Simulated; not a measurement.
Put Mg5Te2 in R-3m (No. 166): Mg on 6c, 3a and 6c; Te on 6c. The guess for Mg5Te2 was proposed by analogy with related compounds.

Method: DFT PBE, scalar-relativistic, plane waves, PAW. Cutoff 420 eV, Γ-centred mesh, Gaussian smearing, no spin polarisation.

Formation energies are uncorrected and refer to the elements' standard structures at the same level.

Question: Give the relaxed lattice parameters and positions.

Answer:

Space group R-3m:H (No. 166). a = 4.171 Å, b = 4.171 Å, c = 38.626 Å, α = 90.00°, β = 90.00°, γ = 120.00°
```csv
atom,site,symmetry,x,y,z
Mg,6c,3m,0.6667,0.3333,0.7559
Mg,3a,-3m,0.0000,0.0000,0.0000
Mg,6c,3m,0.3333,0.6667,0.8087
Te,6c,3m,0.0000,0.0000,0.7121
```

Around Mg on a site of symmetry 3m lie 3 Te at 2.94 Å and 3 Mg at 3.16 Å; Mg on a site of symmetry -3m is surrounded by 6 Te at 2.98 Å; Mg on a second site of symmetry 3m is surrounded by 6 Mg at 3.07–3.16 Å; around Te lie 6 Mg at 2.94–2.98 Å. Another local minimum with the same sites may exist.

Question: Where does its energy lie, and is it a metal?

Answer: The energy over the elements is −0.26 eV/atom and the gap on the 12×12×12 mesh of the 7-atom cell is 0 eV (a metal).

The last run used Gaussian smearing of 0.10 eV. These runs have no spin–orbit coupling, which can matter for Te. The reference form of Te is held partly by dispersion forces, which this level lacks. Symmetry constrained the relaxation, so the result can be a saddle point. Another cell of the same search, in P-1, lies 52 meV/atom lower, so this cell isn't the stable form at this level.

Time and hardware: 3 of the runs behind this (PBE cell relaxation; inputs of 7 to 14 atoms) needed 70 s to 12 min of wall time each, on 1 to 4 threads of Intel Xeon at 2.7 GHz. Launch command of the longest: `dft run input.yaml --threads 1 --pin off --max-ram 2560MiB --backend cpu --events-out ev --progress --plain --runs-dir out`. The hosts were shared, so the times are rough. The program was a development build.
